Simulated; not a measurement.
## LaNi$_{2}$: settings compared

Run with:

```bash
dft run input.yaml --threads 1 --pin off --max-ram 2560MiB --backend cpu --events-out ev --progress --plain --runs-dir out
```

input.yaml:

```yaml
crystal:
  lattice:
    - [0.0, 3.666032, 3.666032]
    - [3.666032, 0.0, 3.666032]
    - [3.666032, 3.666032, 0.0]
  atoms:
    - { symbol: Ni, position: [0.625, 0.625, 0.625] }
    - { symbol: Ni, position: [0.125, 0.625, 0.625] }
    - { symbol: Ni, position: [0.625, 0.625, 0.125] }
    - { symbol: Ni, position: [0.625, 0.125, 0.625] }
    - { symbol: La, position: [0.0, 0.0, 0.0] }
    - { symbol: La, position: [0.25, 0.25, 0.25] }
  symmetry: { tolerance: 0.0003 }
kpoints:
  mp_grid: { grid: [4, 4, 4], shift: [0, 0, 0] }
magnetization:
  spin_polarized: false
scf:
  occupations: { method: fermi_dirac }
hamiltonian:
  pseudopotentials: { kind: paw }
  xc: pbe
basis:
  ecutwfc: 420
output:
  forces: true
  stress: true
  eigenvalues: true
```

Origin of the cell: a known structure type with other elements, at an estimated volume, so it need not be a known compound.

The smearing width isn't typed, so it takes its default of 0.1 eV.

Output of this run (shortened):

```
Pseudopotentials: kind: paw
Pseudopotential: Ni, paw, valence charge 18, recommended cutoff 420 eV (normal), Ni.paw
Pseudopotential: La, paw, valence charge 11, recommended cutoff 420 eV (normal), La.paw
Functional definition: PBE
  exchange = pbe_x(kappa = kappa, mu = beta*pi^2/3)
  correlation = pbe_c(beta = beta)
Crystal: 6 atoms, lattice volume = 98.541 Å³
Basis set: ecut = 420 eV, 1917 PW (Γ), exchange–correlation on 72×72×72 points (8 copies of the dense FFT grid, shifted against one another)
Bands: 57, of which v1, the nominal top of the filled ones, is band 47 counted from 1 (46 counted from 0)
Symmetry: 48 space group operations
Space group: Fd-3m (ITA 227), of the structure as read, at distance tolerance 1.4e-3 Å
k-points: 8 of 64
[… 4 lines left out …]
Initial density: superposition of atomic densities (neutral atoms: chi_scale 0, normalization atom), corrected by the library's trained network
Functional: x = pbe(κ = 0.804, μ = 0.219515), c = pbe(β = 0.066725)
SCF iter   1: F=—  HF=-35861.021118 eV  Δρ=3.12e-3  dr2=4.91e-3
SCF iter   2: F=—  HF=-35861.020087 eV  Δρ=1.29e-3  dr2=4.32e-4
SCF iter   3: F=—  HF=-35861.020049 eV  Δρ=4.08e-4  dr2=4.12e-5
SCF iter   4: F=—  HF=-35861.020066 eV  Δρ=1.33e-4  dr2=5.66e-6
SCF iter   5: F=—  HF=-35861.020068 eV  Δρ=2.28e-5  dr2=2.75e-7
SCF iter   6: F=-35861.020068 eV  HF=-35861.020068 eV  Δρ=8.09e-6  dr2=4.45e-8
SCF 1 converged in 6 iterations: F = -35861.020068 eV  dr2 = 4.45e-8
SCF converged after 6 iterations
Free energy (F): -35861.020068 eV
Harris-Foulkes:  -35861.020068 eV  (|F-HF|=4.87e-8)
Internal energy: -35860.904201 eV  (E = F + TS)
E sigma→0 (E₀):  -35860.962135 eV
Entropy (-TS):   -0.115867 eV (-19.311 meV/atom)
Fermi energy:    16.622203 eV
--- Per-component energies (eV) ---
  E_band       = -1204.110499
  E_kinetic    = 1528.670258
  E_local      = -17938.562567  (includes V_loc(G=0)·N_el)
  E_nonlocal   = 2740.764497
  E_hartree    = 7723.694786
  E_xc         = -621.075688
  E_vxc        = -736.896967  (∫ρ·V_xc dr)
  E_paw        = -17361.433047  (= ΣΔE_a)
  E_vpaw       = -2245.445040  (= ΣTr[D̂ρ^β])
  E_aug_tail   = 0.002133  (compensation charges beyond the density's cutoff)
  E_ewald      = -11932.964574
  E_smearing   = -0.115867  (= −TS)
  Σ components = -35861.020068   (vs F -35861.020068, Δ=0.00e0)
--- Forces (eV/Å), atoms counted from 1 ---
  atom   1  Ni     0.000000    -0.000000     0.000000
  atom   2  Ni     0.000000    -0.000000    -0.000000
  atom   3  Ni     0.000000    -0.000000    -0.000000
  atom   4  Ni     0.000000    -0.000000    -0.000000
  atom   5  La     0.000000    -0.000000     0.000000
  atom   6  La    -0.000000     0.000000     0.000000
  max |Σ_I F_I| component: 2.31e-18 eV/Å
--- Stress (GPa, compression-positive) ---
        1.507307       0.000000       0.000000
        0.000000       1.507307       0.000000
        0.000000      -0.000000       1.507307
  P = ⅓ Tr σ = 1.5073 GPa (15.073 kbar)
```

The same input was run again with these changes:

1. `hamiltonian.hubbard` default → { sites: [{ species: La, l: f, u_eff: 1.0 }], double_counting: fll }; `basis.xc_grid` default → 1
2. `scf.n_extra_bands` default → 16; `hamiltonian.xc` pbe → r2scan; `basis.ecutwfc` 420 → "14.7 Ry"
3. `hamiltonian.hubbard` default → { sites: [{ species: Ni, l: d, u_eff: 6.0 }], double_counting: fll }
4. `magnetization` { spin_polarized: false } → { spin_polarized: true, spin_orbit: true }; `hamiltonian.pseudopotentials` { kind: paw } → { kind: nc }; `scf.max_iter` default → 60; typed moments: none

| run | end | SCF iterations | P (GPa) | max force component (eV/Å) | moment (μB) | ΔE(σ→0) (meV/atom) |
| --- | --- | --- | --- | --- | --- | --- |
| base | converged | 6 | 1.51 | 0.000 | – | 0 |
| 1 | converged | 11 | 2.16 | 0.000 | – | – |
| 2 | converged | 12 | -3.33 | 0.000 | – | – |
| 3 | converged | 10 | 3.26 | 0.000 | – | – |
| 4 | input refused | 0 | – | – | – | – |

Energies are compared only where functional, datasets, charge and starting cell are the same.

Not properties of the system: run 2 (too coarse or loose: `basis.ecutwfc` = "14.7 Ry").

Caveats of the base run: no spin polarisation, so a magnetic state may lie lower; no spin-orbit coupling, though heavy elements are present; the k mesh is coarse if the cell is a metal.

Run 2: the cutoff lies below the datasets' advice.

The base run ran for 1.9 s of wall time on 1 CPU thread(s) of a shared host, from the program's own first density.
